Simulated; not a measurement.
The calculation used DFT PBE, scalar-relativistic, plane waves, PAW, and for the lanthanide a 4f-in-core norm-conserving potential. Several structures of SmF were relaxed, and the powder pattern of one of them was computed from 10° to 70° in 2θ (λ = 1.5406 Å; lines under 1 % are left out).

Cu Kα1 powder pattern (kinematic, no thermal factors).
```tsv
2θ (°)	relative intensity
19.87	40
27.32	100
34.01	66
40.37	12
48.28	21
49.43	38
52.71	20
56.36	13
60.37	13
62.34	2
64.70	16
69.35	9
```

Question: Which structure gives it?
1.

```cif
data_structure
_symmetry_space_group_name_H-M 'P6/mmm'
_symmetry_Int_Tables_number 191
_cell_length_a 3.7667
_cell_length_b 3.7667
_cell_length_c 4.4648
_cell_angle_alpha 90.000
_cell_angle_beta 90.000
_cell_angle_gamma 120.000
_cell_volume 54.86
loop_
_atom_site_label
_atom_site_type_symbol
_atom_site_symmetry_multiplicity
_atom_site_Wyckoff_symbol
_atom_site_fract_x
_atom_site_fract_y
_atom_site_fract_z
_atom_site_occupancy
Sm1 Sm 1 b 0.00000 0.00000 0.50000 1
F1 F 1 a 0.00000 0.00000 0.00000 1
```

2.

```cif
data_structure
_symmetry_space_group_name_H-M 'P-6m2'
_symmetry_Int_Tables_number 187
_cell_length_a 3.3728
_cell_length_b 3.3728
_cell_length_c 3.8536
_cell_angle_alpha 90.000
_cell_angle_beta 90.000
_cell_angle_gamma 120.000
_cell_volume 37.96
loop_
_atom_site_label
_atom_site_type_symbol
_atom_site_symmetry_multiplicity
_atom_site_Wyckoff_symbol
_atom_site_fract_x
_atom_site_fract_y
_atom_site_fract_z
_atom_site_occupancy
Sm1 Sm 1 f 0.66667 0.33333 0.50000 1
F1 F 1 a 0.00000 0.00000 0.00000 1
```

3.

```cif
data_structure
_symmetry_space_group_name_H-M 'Fm-3m'
_symmetry_Int_Tables_number 225
_cell_length_a 5.2250
_cell_length_b 5.2250
_cell_length_c 5.2250
_cell_angle_alpha 90.000
_cell_angle_beta 90.000
_cell_angle_gamma 90.000
_cell_volume 142.64
loop_
_atom_site_label
_atom_site_type_symbol
_atom_site_symmetry_multiplicity
_atom_site_Wyckoff_symbol
_atom_site_fract_x
_atom_site_fract_y
_atom_site_fract_z
_atom_site_occupancy
Sm1 Sm 4 a 0.00000 0.00000 0.00000 1
F1 F 4 b 0.50000 0.00000 0.00000 1
```

4.

```cif
data_structure
_symmetry_space_group_name_H-M 'Pm-3m'
_symmetry_Int_Tables_number 221
_cell_length_a 3.3042
_cell_length_b 3.3042
_cell_length_c 3.3042
_cell_angle_alpha 90.000
_cell_angle_beta 90.000
_cell_angle_gamma 90.000
_cell_volume 36.07
loop_
_atom_site_label
_atom_site_type_symbol
_atom_site_symmetry_multiplicity
_atom_site_Wyckoff_symbol
_atom_site_fract_x
_atom_site_fract_y
_atom_site_fract_z
_atom_site_occupancy
Sm1 Sm 1 b 0.50000 0.50000 0.50000 1
F1 F 1 a 0.00000 0.00000 0.00000 1
```

Answer: 1. Its strongest line, at 2θ = 27.32°, has d = λ/(2 sin θ) = 3.262 Å and is the (1 0 0) reflection of the conventional P6/mmm cell with a = 3.767 Å, c = 4.465 Å. The others have their strongest lines at 38.6° (2); 29.6° (3); 38.5° (4).

The cells needn't be stable.

The lanthanide is trivalent by construction, without f bands, f moments or other valences.
